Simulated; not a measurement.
Theory: DFT PBE, scalar-relativistic, plane waves, PAW. All cells share a 420 eV cutoff and Γ-centred k meshes spaced at most about 0.3 Å⁻¹ (about 0.25 or finer for metals, 2π included). Spin is collinear in cells that carry moments; the others ran without spin or lost their moments.

All energies are static (0 K, no zero-point motion).

Compare these two cells of ZnNi2O5, each relaxed at this level.

A. (no moments)

```xyz
16
Lattice="1.8540 -4.7380 0.0000 1.8540 4.7380 0.0000 0.0000 0.0000 9.6844" Properties=species:S:1:pos:R:3 pbc="T T T"
Zn    1.8540    2.8562    2.4211
Zn    1.8540   -2.8562    7.2633
Ni    1.8540   -3.4420    0.5567
Ni    1.8540   -3.4420    4.2856
Ni    1.8540    3.4420    9.1278
Ni    1.8540    3.4420    5.3989
O     1.8540    4.2977    1.0718
O     1.8540    4.2977    3.7704
O     1.8540    1.7866    4.3408
O     1.8540    1.7866    0.5014
O     1.8540   -4.2977    8.6126
O     1.8540   -4.2977    5.9140
O     1.8540   -1.7866    9.1830
O     1.8540   -1.7866    5.3436
O     1.8540    2.6803    7.2633
O     1.8540   -2.6803    2.4211
```

B. (parallel moments up to 0.2 μB)

```xyz
8
Lattice="2.9435 0.0000 0.0000 -1.4718 2.5492 0.0000 0.0000 0.0000 13.0357" Properties=species:S:1:pos:R:3 pbc="T T T"
Zn    0.0000    0.0000    9.2296
Ni    1.4718    0.8497    1.0848
Ni    1.4718    0.8497    6.1675
O     0.0000    1.6994    0.1962
O     0.0000    0.0000    1.9756
O     1.4718    0.8497    9.9103
O     0.0000    1.6994    5.2775
O     0.0000    0.0000    7.1165
```

Question: Which is lower in energy, and by how much?

Answer: A is lower, by 12 meV/atom. A has space group Cmcm (No. 63), 10.6 Å³/atom and no gap on its mesh; B has space group P3m1 (No. 156), 12.2 Å³/atom and no gap. Counting O atoms around Ni and Zn (those within 1.25 times the shortest such distance or 1.15 times the sum of covalent radii, 1.27 where that leaves under three; a plus sign parts nearer from farther groups), A has Zn 6, Ni 6 and B has Zn 3+1, Ni 6. Their magnetic states differ too. In A, Zn has 4 O at 1.97–2.02 Å and 2 O at 2.20 Å; Ni has 6 O at 1.81–2.01 Å; around O on a site of symmetry m lie 2 Ni at 1.81–1.84 Å and 1 Zn at 1.97 Å; 2 more sites not described. In B, around Zn lie 3 O at 1.83 Å and 1 O at 2.11 Å; Ni on its first site has 6 O at 1.92 Å; O on its first site is surrounded by 3 Ni at 1.92 Å; 5 more sites not described. Both come from invented guesses.

For metals, differences of a few meV/atom aren't resolved. No dispersion correction is applied, so the spacing and binding between layers, chains or molecules are poorly described (P3m1), and this can change margins and order among such cells. In such compounds of Ni a zero gap at this level may well be an artefact, since no Hubbard U is applied. A magnetic state wasn't ruled out in cells without spin, among them Cmcm. The magnetic state reached may not be the lowest. Cells relaxed within their symmetry can be saddle points. Some structure types and database cells were kept out of the candidates from the start, so a known form may be missing.
